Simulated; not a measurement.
Input and output for Ta₂C: DFT, PBE, all-electron LAPW, scalar-relativistic.

The cell comes from a relaxation on PAW files under the same functional, begun from a database entry that needn't be the ground state.

Command: `dft run input.yaml --threads 1 --pin off --max-ram 3072MiB --backend cpu --events-out ev --progress --plain --runs-dir out` It took 2.9 min on 1 thread of Arm Neoverse V1 (shared host), peak memory 0.98 GiB.

```yaml
crystal:
  lattice:
    - [3.1223020274, 0.0, 0.0]
    - [-1.5611510137, 2.703992874, 0.0]
    - [0.0, 0.0, 4.9607515842]
  atoms:
    - { symbol: Ta, position: [0.3333333333, 0.6666666667, 0.2527074124] }
    - { symbol: Ta, position: [0.6666666667, 0.3333333333, 0.7472925876] }
    - { symbol: C, position: [0.0, 0.0, 0.0] }
kpoints:
  mp_grid: { grid: [13, 13, 7] }
  band_path:
    path:
      - [0.0, 0.0, 0.0]
      - [0.5, 0.0, 0.0]
      - [0.3333333333, 0.3333333333, 0.0]
      - [0.0, 0.0, 0.0]
      - [0.0, 0.0, 0.5]
      - [0.5, 0.0, 0.5]
      - [0.3333333333, 0.3333333333, 0.5]
      - [0.0, 0.0, 0.5]
      - [0.5, 0.0, 0.5]
    npoints: 14
scf:
  occupations: { method: fermi_dirac, width: 0.05 }
hamiltonian:
  xc: pbe
  pseudopotentials: { kind: all_electron, lapw: { basis_error: 0.0005 } }
output:
  forces: true
  stress: true
  eigenvalues: true
  populations: true
```

Output:

```
Ta: projections on atomic orbitals take those of the free atom 1s2 2s2 2p6 3s2 3p6 3d10 4s2 4p6 4d10 4f14 5s2 5p6 5d3 6s2, of charge +0.00 (hamiltonian.pseudopotentials.projection_atoms)
C: projections on atomic orbitals take those of the free atom 1s2 2s2 2p2, of charge +0.00 (hamiltonian.pseudopotentials.projection_atoms)
LAPW: plane waves up to 9.820 Å⁻¹, error target 5.0e-4 eV per atom; small_component_spin mean_spin; C in spheres of 0.902 Å, 6 of its electrons in bands, Dirac shells []; Ta in spheres of 1.294 Å, 43 of its electrons in bands, Dirac shells [] (how accurate: hamiltonian.pseudopotentials.lapw.basis_error, Limitations)
Engine: dft
Pseudopotentials: kind: all_electron
Pseudopotential: Ta, LAPW, valence charge 43, lapw/all_electron/scalar/gaussian/Ta, Koelling and Harmon's equation, gaussian nucleus
Pseudopotential: C, LAPW, valence charge 6, lapw/all_electron/scalar/gaussian/C, Koelling and Harmon's equation, gaussian nucleus
Functional definition: PBE
  parameter kappa = 0.804
  parameter beta = 0.06672455060314922
  exchange = pbe_x(kappa = kappa, mu = beta*pi^2/3)
  correlation = pbe_c(beta = beta)
Crystal: 3 atoms, lattice volume = 41.882 Å³
Basis set: ecut = 367.37720601400963 eV, 687 PW (Γ), exchange–correlation at level 2
Bands: 56, of which v1, the nominal top of the filled ones, is band 46 counted from 1 (45 counted from 0)
Symmetry: 12 space group operations
Space group: P-3m1 (ITA 164), of the structure as read, at distance tolerance 3.5e-5 Å
k-points: 126 of 1183
Non-local potential: Ta, projectors of the file, none
Non-local potential: C, projectors of the file, none
Initial density: superposition of atomic densities (chi_scale 0.1, normalization cell, long waves kept (reshape's long-wave potential 0.05 eV rms))
Initial wavefunctions: plane waves of lowest kinetic energy (no species holds an atomic orbital)
Functional: x = pbe(κ = 0.804, μ = 0.2195149727645171), c = pbe(β = 0.06672455060314922)
iter 1 solved again at ethr=7.64e-3 eV; its pass at ethr=1.00e-1 eV (dr2=7.03e0 eV) is discarded
SCF iter   1: F=—  HF=-850179.231693 eV  |F-HF|=—  |Δ(HF+E_count)|=         —  Δρ=1.04e-1  dr2=7.03e0  ethr=7.64e-3  ⟨swp⟩=2.0  Hψ=42697  notcnv=0
preconditioner: auto → Kerker (q_TF=auto, 3.111 Å⁻¹)  [metal: Δε(μ)=0.049 eV  Ē_g=23.689 eV  σ=0.050 eV  W_gap=0.23  n_scr=22 (ndim 8)  ℏωp=42.2 eV  f_vac=0.000  D(μ)=0.55/eV (n_scr^D=2)]
SCF iter   2: F=—  HF=-850177.041111 eV  |F-HF|=—  |Δ(HF+E_count)|=    2.19e0  Δρ=3.30e-2  dr2=7.06e-1  ethr=7.64e-3  ⟨swp⟩=2.6  Hψ=21733  notcnv=0
SCF iter   3: F=—  HF=-850176.974540 eV  |F-HF|=—  |Δ(HF+E_count)|=         —  Δρ=2.37e-2  dr2=3.82e-1  ethr=7.67e-4  ⟨swp⟩=2.0  Hψ=21462  notcnv=0
the basis was enlarged: its passes take 732.9 KiB over the memory plan, 1 of 1 planned eigensolver slots
SCF iter   4: F=—  HF=-850176.952100 eV  |F-HF|=—  |Δ(HF+E_count)|=   2.24e-2  Δρ=9.74e-3  dr2=6.85e-2  ethr=4.15e-4  ⟨swp⟩=2.0  Hψ=20442  notcnv=0
iter 5 solved again at ethr=4.44e-6 eV; its pass at ethr=7.45e-5 eV (dr2=4.09e-3 eV) is discarded
SCF iter   5: F=—  HF=-850176.920042 eV  |F-HF|=—  |Δ(HF+E_count)|=   3.21e-2  Δρ=3.07e-3  dr2=4.09e-3  ethr=4.44e-6  ⟨swp⟩=2.0  Hψ=36206  notcnv=0
SCF iter   6: F=—  HF=-850176.920764 eV  |F-HF|=—  |Δ(HF+E_count)|=   7.22e-4  Δρ=1.11e-3  dr2=6.56e-4  ethr=4.44e-6  ⟨swp⟩=2.0  Hψ=20767  notcnv=0
SCF iter   7: F=—  HF=-850176.920733 eV  |F-HF|=—  |Δ(HF+E_count)|=   3.19e-5  Δρ=3.08e-4  dr2=6.12e-5  ethr=7.13e-7  ⟨swp⟩=2.0  Hψ=20771  notcnv=0
SCF iter   8: F=—  HF=-850176.920714 eV  |F-HF|=—  |Δ(HF+E_count)|=   1.83e-5  Δρ=7.68e-5  dr2=2.99e-6  ethr=6.65e-8  ⟨swp⟩=2.8  Hψ=21135  notcnv=0
SCF iter   9: F=—  HF=-850176.920713 eV  |F-HF|=—  |Δ(HF+E_count)|=   1.19e-6  Δρ=3.97e-5  dr2=6.75e-7  ethr=3.25e-9  ⟨swp⟩=2.0  Hψ=20771  notcnv=0
SCF iter  10: F=—  HF=-850176.920713 eV  |F-HF|=—  |Δ(HF+E_count)|=   3.34e-8  Δρ=1.95e-5  dr2=2.04e-7  ethr=7.34e-10  ⟨swp⟩=2.8  Hψ=21164  notcnv=0
SCF iter  11: F=-850176.920713 eV  HF=-850176.920713 eV  |F-HF|=2.08e-8  |Δ(HF+E_count)|=   5.60e-8  Δρ=5.41e-6  dr2=2.07e-8  ethr=2.21e-10  ⟨swp⟩=2.0  Hψ=20771  notcnv=0
SCF 1 converged in 11 iterations: F = -850176.920713 eV  dr2 = 2.07e-8
NSCF: frozen V_eff on 113 k-points
SCF converged after 11 iterations
Free energy (F): -850176.920713 eV
Harris-Foulkes:  -850176.920713 eV  (|F-HF|=2.08e-8)
Internal energy: -850176.915273 eV  (E = F + TS)
E sigma→0 (E₀):  -850176.917993 eV
Entropy (-TS):   -0.005439 eV (-1.813 meV/atom)
Fermi energy:    23.607260 eV
--- Per-component energies (eV) ---
  E_band       = -8735.592280
  E_kinetic    = 948904.825011
  E_xc         = -17394.380080
  E_electrostatic = -1781687.360205  (all electrons and nuclei)
  E_smearing   = -0.005439  (= −TS)
  E_closure    = 0.000000  (closes the sum)
  E_atoms      = -850146.371937  (free atoms, spherical and without spin; not in F)
  Σ components = -850176.920713   (vs F -850176.920713, Δ=0.00e0)
  Basis errors (estimates in eV, not in F): energy 1.9e-4 per atom: plane waves 1.6e-4 (9.2e-5 summed), levels above the bands 1.6e-102, relativity 3.1e-8, radial functions 2.1e-5, core shells 3.0e-7; eigenvalues (radial functions only) 1.4e-6; not estimated: angular momenta, meshes, grids; target (lapw.basis_error) 5.0e-4; muffin-tin radii C 0.902 Å, Ta 1.294 Å
--- Forces (eV/Å), atoms counted from 1 ---
  atom   1  Ta     0.00000000    -0.00000000     0.00038391
  atom   2  Ta    -0.00000000     0.00000000    -0.00038391
  atom   3  C     -0.00000000     0.00000000     0.00000000
  max |Σ_I F_I| component: 3.70e-17 eV/Å
--- Stress (GPa, compression-positive) ---
        0.045402      -0.000000       0.000000
       -0.000000       0.045402      -0.000000
       -0.000000      -0.000000       0.046197
  P = ⅓ Tr σ = 0.0457 GPa (0.457 kbar)
--- Band table (eV; the first three rows and the last of 126) ---
  k-point 0: bands = ["-371.6277", "-371.6277", "-371.6277", "-371.6277", "-371.6149", "-371.6149", "-241.9617", "-193.1884", "-193.1884", "-193.1884", "-193.1884", "-193.1703", "-193.1703", "-193.1703", "-193.1703", "-193.1703", "-193.1703", "-44.2892", "-44.2254", "-11.2431", "-10.6002", "-10.6002", "-10.4925", "-10.4925", "-10.4090", "3.9012", "3.9062", "3.9247", "3.9247", "3.9253", "3.9365", "3.9365", "3.9439", "3.9439", "3.9504", "3.9530", "3.9552", "3.9640", "3.9640", "10.6615", "16.8402", "20.0451", "20.0451", "20.5087", "23.6063", "24.0999", "24.0999", "24.6949", "24.6949", "25.9113", "25.9113", "26.3941", "30.8708", "32.0738", "32.0738", "34.0729"]
  k-point 1: bands = ["-371.6277", "-371.6277", "-371.6277", "-371.6277", "-371.6149", "-371.6149", "-241.9617", "-193.1884", "-193.1884", "-193.1884", "-193.1884", "-193.1703", "-193.1703", "-193.1703", "-193.1703", "-193.1703", "-193.1703", "-44.2860", "-44.2286", "-11.2045", "-10.5949", "-10.5949", "-10.4978", "-10.4978", "-10.4528", "3.9007", "3.9057", "3.9228", "3.9228", "3.9270", "3.9344", "3.9344", "3.9471", "3.9471", "3.9496", "3.9531", "3.9551", "3.9651", "3.9651", "10.7424", "16.6861", "19.9946", "19.9946", "20.6529", "23.3750", "23.9148", "23.9148", "24.8968", "24.8968", "26.2212", "26.2212", "26.6994", "30.2336", "31.5811", "31.5811", "34.7898"]
  k-point 2: bands = ["-371.6277", "-371.6277", "-371.6277", "-371.6277", "-371.6149", "-371.6149", "-241.9617", "-193.1884", "-193.1884", "-193.1884", "-193.1884", "-193.1703", "-193.1703", "-193.1703", "-193.1703", "-193.1703", "-193.1703", "-44.2772", "-44.2375", "-11.0951", "-10.5803", "-10.5803", "-10.5737", "-10.5125", "-10.5125", "3.9002", "3.9041", "3.9203", "3.9203", "3.9293", "3.9293", "3.9313", "3.9472", "3.9534", "3.9538", "3.9538", "3.9548", "3.9664", "3.9664", "10.9362", "16.3383", "19.8906", "19.8906", "21.0439", "22.8631", "23.5730", "23.5730", "25.5259", "25.5259", "26.7549", "26.7549", "27.3075", "29.3040", "30.5001", "30.5001", "35.0170"]
  k-point 125: bands = ["-371.6277", "-371.6277", "-371.6277", "-371.6277", "-371.6149", "-371.6149", "-241.9617", "-193.1884", "-193.1884", "-193.1884", "-193.1884", "-193.1703", "-193.1703", "-193.1703", "-193.1703", "-193.1703", "-193.1703", "-44.2206", "-44.2192", "-11.0904", "-11.0820", "-10.9591", "-10.8977", "-10.5734", "-10.5595", "3.9161", "3.9165", "3.9275", "3.9347", "3.9355", "3.9364", "3.9373", "3.9398", "3.9410", "3.9434", "3.9447", "3.9468", "3.9583", "3.9598", "12.5688", "17.8175", "18.0938", "19.4718", "22.0314", "22.3412", "22.4232", "24.8246", "25.6378", "26.5307", "28.1978", "28.6870", "30.4598", "31.1345", "31.4129", "31.9950", "35.3880"]
--- Löwdin populations: 3 sites ---
  site symbol       q [e]
     0     Ta     72.5397
     1     Ta     72.5397
     2      C      6.7402
  spilling = 0.001187 (of n_electrons = 152.000000)
```

populations.tsv:

```
# site	symbol	l	j	q
# orbitals = lowdin
# n_electrons = 152.000000
# spilling = 0.001187
# projection_atom_Ta: 1s2 2s2 2p6 3s2 3p6 3d10 4s2 4p6 4d10 4f14 5s2 5p6 5d3 6s2
# projection_atom_C: 1s2 2s2 2p2
0	Ta	0_1S	-	2.000000
0	Ta	0_2S	-	1.999981
0	Ta	0_3S	-	1.999760
0	Ta	0_4S	-	1.997529
0	Ta	0_5S	-	1.958858
0	Ta	0_6S	-	0.705843
0	Ta	1_2P	-	6.000000
0	Ta	1_3P	-	5.999999
0	Ta	1_4P	-	5.999913
0	Ta	1_5P	-	5.987050
0	Ta	2_3D	-	10.000000
0	Ta	2_4D	-	9.999939
0	Ta	2_5D	-	3.892559
0	Ta	3_4F	-	13.998267
1	Ta	0_1S	-	2.000000
1	Ta	0_2S	-	1.999981
1	Ta	0_3S	-	1.999760
1	Ta	0_4S	-	1.997529
1	Ta	0_5S	-	1.958858
1	Ta	0_6S	-	0.705843
1	Ta	1_2P	-	6.000000
1	Ta	1_3P	-	5.999999
1	Ta	1_4P	-	5.999913
1	Ta	1_5P	-	5.987050
1	Ta	2_3D	-	10.000000
1	Ta	2_4D	-	9.999939
1	Ta	2_5D	-	3.892559
1	Ta	3_4F	-	13.998267
2	C	0_1S	-	1.993948
2	C	0_2S	-	1.300818
2	C	1_2P	-	3.445448
```

Next run (cell and atoms relaxed), as changes to the input before:

```diff
   mp_grid: { grid: [13, 13, 7] }
-  band_path:
-    path:
-      - [0.0, 0.0, 0.0]
-      - [0.5, 0.0, 0.0]
-      - [0.3333333333, 0.3333333333, 0.0]
-      - [0.0, 0.0, 0.0]
-      - [0.0, 0.0, 0.5]
-      - [0.5, 0.0, 0.5]
-      - [0.3333333333, 0.3333333333, 0.5]
-      - [0.0, 0.0, 0.5]
-      - [0.5, 0.0, 0.5]
-    npoints: 14
 scf:
   eigenvalues: true
-  populations: true
+relax:
+  f_tol: 0.005
+  max_steps: 12
+  cell: {}
```

Results part of the output:

```
basis re-selected at this cell: Δ(F+E_penalty+E_count) = -1.397e-8 eV, ΔP = +0.001 GPa vs the last step (what re-selecting the basis moved, after the strain that the cell walked since its last selection, with what the two solves' SCF thresholds leave and, on support functions, any second-order correction that the steps lacked; it is no measure of the basis error at this ecutwfc). This SCF's stress stands 4.70e-2 GPa from its target on what of the cell is left free (relax.cell.stress_tol is 5.00e-2 GPa) and its largest allowed force component is 5.82e-4 eV/Å (relax.f_tol is 5.00e-3 eV/Å): within both
SCF converged after 2 iterations
Free energy (F): -850176.920667 eV
Harris-Foulkes:  -850176.920667 eV  (|F-HF|=4.19e-9)
Internal energy: -850176.915228 eV  (E = F + TS)
E sigma→0 (E₀):  -850176.917948 eV
Entropy (-TS):   -0.005439 eV (-1.813 meV/atom)
Fermi energy:    23.607254 eV
--- Per-component energies (eV) ---
  E_band       = -8735.594457
  E_kinetic    = 948904.827458
  E_xc         = -17394.380283
  E_electrostatic = -1781687.362403  (all electrons and nuclei)
[... lines left out ...]
  k-point 1: bands = ["-371.6278", "-371.6278", "-371.6278", "-371.6278", "-371.6149", "-371.6149", "-241.9614", "-193.1884", "-193.1884", "-193.1884", "-193.1884", "-193.1703", "-193.1703", "-193.1703", "-193.1703", "-193.1703", "-193.1703", "-44.2860", "-44.2286", "-11.2045", "-10.5950", "-10.5950", "-10.4978", "-10.4978", "-10.4528", "3.9007", "3.9057", "3.9227", "3.9227", "3.9270", "3.9343", "3.9343", "3.9470", "3.9470", "3.9496", "3.9531", "3.9551", "3.9651", "3.9651", "10.7424", "16.6861", "19.9946", "19.9946", "20.6529", "23.3750", "23.9148", "23.9148", "24.8968", "24.8968", "26.2212", "26.2212", "26.6995", "30.2336", "31.5811", "31.5811", "34.7898"]
  k-point 2: bands = ["-371.6278", "-371.6278", "-371.6278", "-371.6278", "-371.6149", "-371.6149", "-241.9614", "-193.1884", "-193.1884", "-193.1884", "-193.1884", "-193.1703", "-193.1703", "-193.1703", "-193.1703", "-193.1703", "-193.1703", "-44.2772", "-44.2375", "-11.0952", "-10.5803", "-10.5803", "-10.5737", "-10.5126", "-10.5126", "3.9002", "3.9041", "3.9203", "3.9203", "3.9292", "3.9292", "3.9312", "3.9472", "3.9534", "3.9537", "3.9537", "3.9548", "3.9663", "3.9663", "10.9363", "16.3383", "19.8906", "19.8906", "21.0439", "22.8630", "23.5730", "23.5730", "25.5259", "25.5259", "26.7549", "26.7549", "27.3075", "29.3040", "30.5001", "30.5001", "35.0170"]
  k-point 125: bands = ["-371.6278", "-371.6278", "-371.6278", "-371.6278", "-371.6149", "-371.6149", "-241.9614", "-193.1884", "-193.1884", "-193.1884", "-193.1884", "-193.1703", "-193.1703", "-193.1703", "-193.1703", "-193.1703", "-193.1703", "-44.2206", "-44.2192", "-11.0904", "-11.0820", "-10.9591", "-10.8977", "-10.5734", "-10.5595", "3.9161", "3.9164", "3.9275", "3.9346", "3.9355", "3.9363", "3.9372", "3.9398", "3.9410", "3.9434", "3.9447", "3.9468", "3.9583", "3.9598", "12.5688", "17.8175", "18.0938", "19.4718", "22.0314", "22.3412", "22.4232", "24.8246", "25.6378", "26.5307", "28.1978", "28.6870", "30.4598", "31.1345", "31.4129", "31.9950", "35.3880"]
--- Relaxed structure (1 steps of the walk, 1 accepted, 1 SCFs on fresh bases) ---
  F+E_penalty+E_count = -850176.92066724 eV   max|allowed force component| = 5.824e-4 eV/Å   (the final SCF, on the basis selected at the relaxed cell)
  cell:  # Å, volume = 41.8821 Å³
    - [3.1223020273907296, 0.0, 0.0]
    - [-1.5611510136953648, 2.703992874008028, 0.0]
    - [0.0, 0.0, 4.9607515842]
  atoms:
    - { symbol: Ta, position: [0.33333333333333337, 0.6666666666666667, 0.2527074124] }
    - { symbol: Ta, position: [0.6666666666666665, 0.33333333333333337, 0.7472925876] }
    - { symbol: C, position: [0.0, 0.0, 0.0] }
```

Next run (no relativity), as changes to the input before:

```diff
   mp_grid: { grid: [13, 13, 7] }
+  band_path:
+    path:
+      - [0.0, 0.0, 0.0]
+      - [0.5, 0.0, 0.0]
+      - [0.3333333333, 0.3333333333, 0.0]
+      - [0.0, 0.0, 0.0]
+      - [0.0, 0.0, 0.5]
+      - [0.5, 0.0, 0.5]
+      - [0.3333333333, 0.3333333333, 0.5]
+      - [0.0, 0.0, 0.5]
+      - [0.5, 0.0, 0.5]
+    npoints: 8
 scf:
   xc: pbe
-  pseudopotentials: { kind: all_electron, lapw: { basis_error: 0.0005 } }
+  pseudopotentials:
+    kind: all_electron
+    lapw: { basis_error: 0.0005 }
+    relativity: none
 output:
   eigenvalues: true
-relax:
-  f_tol: 0.005
-  max_steps: 12
-  cell: {}
+  populations: true
```

Results part of the output:

```
SCF 1 converged in 11 iterations: F = -806704.210230 eV  dr2 = 6.54e-9
NSCF: frozen V_eff on 65 k-points
SCF converged after 11 iterations
Free energy (F): -806704.210230 eV
Harris-Foulkes:  -806704.210230 eV  (|F-HF|=5.24e-9)
Internal energy: -806704.195774 eV  (E = F + TS)
E sigma→0 (E₀):  -806704.203002 eV
Entropy (-TS):   -0.014456 eV (-4.819 meV/atom)
Fermi energy:    23.648614 eV
--- Per-component energies (eV) ---
  E_band       = -10209.293905
  E_kinetic    = 806494.471277
  E_xc         = -16484.389264
  E_electrostatic = -1596714.277787  (all electrons and nuclei)
  E_smearing   = -0.014456  (= −TS)
  E_closure    = 0.000000  (closes the sum)
  E_atoms      = -806673.744725  (free atoms, spherical and without spin; not in F)
[... lines left out ...]
  max |Σ_I F_I| component: 3.70e-17 eV/Å
--- Stress (GPa, compression-positive) ---
       14.660031       0.000000      -0.000000
        0.000000      14.660031      -0.000000
       -0.000000      -0.000000      14.735444
  P = ⅓ Tr σ = 14.6852 GPa (146.852 kbar)
--- Band table (eV; the first three rows and the last of 126) ---
  k-point 0: bands = ["-425.7392", "-425.7392", "-343.8276", "-343.8276", "-343.8276", "-343.8276", "-343.8194", "-343.8194", "-241.6653", "-194.9211", "-194.9211", "-194.9211", "-194.9211", "-194.9057", "-194.9057", "-194.9044", "-194.9044", "-194.9044", "-194.9044", "-30.5133", "-30.3312", "-8.0856", "-7.1757", "-7.1757", "-7.0366", "-7.0366", "-6.9614", "-2.2480", "-2.2477", "-2.2353", "-2.2353", "-2.2311", "-2.2311", "-2.2290", "-2.2238", "-2.2238", "-2.2194", "-2.2181", "-2.2159", "-2.2128", "-2.2128", "12.0857", "17.7894", "20.1313", "20.1313", "21.9625", "23.4711", "23.9492", "23.9492", "24.4994", "24.4994", "25.7169", "25.7169", "26.4690", "31.5797", "31.8499", "31.8499", "35.5506"]
  k-point 1: bands = ["-425.7392", "-425.7392", "-343.8276", "-343.8276", "-343.8276", "-343.8276", "-343.8194", "-343.8194", "-241.6653", "-194.9211", "-194.9211", "-194.9211", "-194.9211", "-194.9057", "-194.9057", "-194.9044", "-194.9044", "-194.9044", "-194.9044", "-30.5044", "-30.3404", "-8.0336", "-7.1690", "-7.1690", "-7.0434", "-7.0434", "-7.0206", "-2.2492", "-2.2466", "-2.2364", "-2.2364", "-2.2317", "-2.2317", "-2.2285", "-2.2226", "-2.2226", "-2.2193", "-2.2182", "-2.2164", "-2.2123", "-2.2123", "12.1490", "17.7560", "20.0743", "20.0743", "21.9499", "23.2830", "23.7754", "23.7754", "24.6973", "24.6973", "26.0129", "26.0129", "26.7815", "31.0871", "31.4091", "31.4091", "36.0997"]
  k-point 2: bands = ["-425.7392", "-425.7392", "-343.8276", "-343.8276", "-343.8276", "-343.8276", "-343.8194", "-343.8194", "-241.6653", "-194.9211", "-194.9211", "-194.9211", "-194.9211", "-194.9057", "-194.9057", "-194.9044", "-194.9044", "-194.9044", "-194.9044", "-30.4796", "-30.3660", "-7.8868", "-7.1838", "-7.1502", "-7.1502", "-7.0625", "-7.0625", "-2.2502", "-2.2457", "-2.2378", "-2.2378", "-2.2338", "-2.2338", "-2.2273", "-2.2196", "-2.2196", "-2.2192", "-2.2184", "-2.2175", "-2.2117", "-2.2117", "12.2970", "17.6677", "19.9584", "19.9584", "21.9312", "22.9559", "23.4430", "23.4430", "25.3213", "25.3213", "26.5134", "26.5134", "27.3960", "30.2943", "30.4225", "30.4225", "35.4406"]
  k-point 125: bands = ["-425.7392", "-425.7392", "-343.8276", "-343.8276", "-343.8276", "-343.8276", "-343.8194", "-343.8194", "-241.6653", "-194.9211", "-194.9211", "-194.9211", "-194.9211", "-194.9057", "-194.9057", "-194.9044", "-194.9044", "-194.9044", "-194.9044", "-30.3147", "-30.3108", "-7.8524", "-7.8392", "-7.6751", "-7.5863", "-7.1646", "-7.1462", "-2.2397", "-2.2395", "-2.2340", "-2.2335", "-2.2332", "-2.2301", "-2.2291", "-2.2279", "-2.2267", "-2.2237", "-2.2231", "-2.2214", "-2.2121", "-2.2112", "13.0027", "18.5491", "18.6972", "19.8561", "22.0745", "22.7234", "22.8441", "24.7157", "25.6283", "26.4534", "28.1721", "28.6688", "30.4895", "31.1423", "32.9486", "33.3049", "35.8658"]
--- Löwdin populations: 3 sites ---
  site symbol       q [e]
     0     Ta     72.5869
     1     Ta     72.5869
     2      C      6.6694
  spilling = 0.001032 (of n_electrons = 152.000000)
```
